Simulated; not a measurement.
Computed with DFT PBE, scalar-relativistic, plane waves, PAW. All cells share a 420 eV cutoff and Γ-centred k meshes spaced at most about 0.3 Å⁻¹ (about 0.25 or finer for metals, 2π included). No spin polarisation.

All energies are static (0 K, no zero-point motion).

Two forms of Sn3F were relaxed alike.

1.

```
Sn F
1.0
     0.00000    3.57934    3.57934
     3.57934    0.00000    3.57934
     3.57934    3.57934    0.00000
Sn F
3 1
Direct
  0.50000 0.50000 0.50000
  0.25000 0.25000 0.25000
  0.75000 0.75000 0.75000
  0.00000 0.00000 0.00000
```

2.

```
Sn F
1.0
    -2.96338    2.96338    2.96338
     2.96338   -2.96338    2.96338
     2.96338    2.96338   -2.96338
Sn F
3 1
Cartesian
  2.9634 0.0000 0.0000
  0.0000 2.9634 0.0000
  0.0000 0.0000 2.9634
  0.0000 0.0000 0.0000
```

Problem. Which form is favoured at zero pressure, and by what margin per atom?

Solution. Cell 1 is lower, by 115 meV/atom. Cell 1 has the BiF3 (D0_3) type, space group Fm-3m (No. 225), 22.9 Å³/atom and no gap on its mesh; cell 2 has space group Im-3m (No. 229), 26.0 Å³/atom and no gap. Counting Sn atoms around F (those within 1.25 times the shortest such distance or 1.15 times the sum of covalent radii; a plus sign parts nearer from farther groups; the shortest distance is added where it is long for a bond), cell 1 has F 8+6 from 3.1 Å and cell 2 has F 6 from 3.0 Å. The denser one is the lower, and pressure would at first widen the difference. Both come from invented guesses. The lowest form computed isn't among them: it has space group P6_3/mmc (No. 194), 23.3 Å³/atom and lies 12 meV/atom below the best shown.

In Fm-3m, Im-3m an odd number of electrons in the primitive cell allows no gap without spin; a larger cell or a magnetic state could open one. Cells relaxed within their symmetry can be saddle points. Some candidate types were left out of the draw beforehand, so a known form may be missing.
